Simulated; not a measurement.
A 6-atom cell of HfTiO4 built on the cubic fluorite structure, 6 atoms and 62 valence electrons in a cell of about 60 Å³, was run 10 times, each time on 4 threads of Arm Neoverse V2, with other jobs on the host.

| run | k mesh | irreducible k | cutoff (eV) | plane waves | bands | SCF iterations | wall time | peak host memory (GiB) |
| --- | --- | --- | --- | --- | --- | --- | --- | --- |
| relaxation, PBE | 6×6×6 | 40 | 420 | 1229 | 38 | 48 | 12 s | 0.46 |
| relaxation, r2SCAN | 6×6×6 | 40 | 500 | 1499 | 38 | 39 | ? | ? |
| bands, PBE | 8×8×6 | 60 | 420 | 1181 | 36 | 9 | 3.5 s | 0.44 |
| single point, r2SCAN | 8×8×6 | 60 | 500 | 1499 | 36 | 10 | ? | ? |
| single point, HSE06 | 4×4×4 | 18 | 420 | 1181 | 36 | 21 | 39 s | 1.3 |
| single point, PBE+SOC | 8×8×6 | 60 | 420 | 1181 | 72 | 11 | 21 s | 0.93 |
| field response, r2SCAN | 6×6×4 | 56 | 500 | 1499 | 38 | 15 | ? | ? |
| relaxation, PBEsol | 6×6×6 | 40 | 420 | 1149 | 38 | 50 | ? | ? |
| Γ phonons, PBEsol | 6×6×4 | 76 | 420 | 1149 | 38 | 17 | 73 s | 1.1 |
| single point, PBE0 | 4×4×4 | 18 | 420 | 1181 | 36 | 21 | ? | ? |

Q: Estimate the missing times and memories.

A:
```tsv
run	wall time	peak host memory (GiB)
single point, r2SCAN	6.5 s	0.58
relaxation, PBEsol	13 s	0.46
single point, PBE0	38 s	1.3
relaxation, r2SCAN	23 s	0.58
field response, r2SCAN	71 s	1.2
```

Only the levels marked +SOC include spin-orbit coupling.
